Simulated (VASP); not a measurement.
Runs of VASP 6.6.1 on AlP. Symmetry: F-43m, No. 216, cubic system. The conventional cell has a = 5.473 Å, b = 5.473 Å, c = 5.473 Å, α = 90.00°, β = 90.00°, γ = 90.00°. Al (site symmetry -43m) has 4 P at 2.37 Å as nearest neighbours. Around P (site symmetry -43m) lie 4 Al at 2.37 Å. The cell was built by a generator and isn't the measured one.

```tsv
task	level	spin	cell	k mesh	cutoff (eV)	grid for exact exchange (PRECFOCK)	exchange at q = 0	gap on the mesh (eV)	pressure (GPa)	largest force (eV/Å)
relaxation of cell and atoms	PBE	off	relaxed	6 × 5 × 6	600	-	-	1.57	0.0	-
electrostatic potential	PBE	off	Imm2, 20.87 Å³/atom	6 × 5 × 6	520	-	-	1.56	0.0	0.14
band structure	PBE	non-collinear, zero start, SOC	Imm2, 20.87 Å³/atom	6 × 5 × 6	520	-	-	-	0.0	0.14
band structure	PBE0	off	Imm2, 20.87 Å³/atom	5 × 4 × 5	520	Normal	truncated	2.92	(a)	0.14
band structure	PBE	off	Imm2, 20.87 Å³/atom	6 × 5 × 6	520	-	-	1.56	0.0	0.14
```

Alike in all rows: potentials or basis VASP PAW PBE potentials, release 64 (Al, P); smearing gaussian 0.02 eV.

Task: Estimate the missing entries.

Result: (a) -1.8.

Caveats: an odd mesh through Γ misses points on the zone boundary, where band edges often lie (some runs); the run breaks the cell's symmetry a little (some runs); the PAW data sets were made with another functional, which shifts forces and pressure a little (some runs).

Run times: 5 timed runs behind this (inputs of 4 atoms) took 8.6 s to 14 min of wall time each (median 18 s), on 4 MPI ranks of Intel Xeon 6975P-C (Granite Rapids). For example: PBE band structure, 15 s; PBE cell relaxation, 18 s; PBE band structure with spin-orbit coupling, 1.7 min; PBE0 band structure, 14 min. Each time covers all that its run computed. The hosts were shared, so the times are rough.
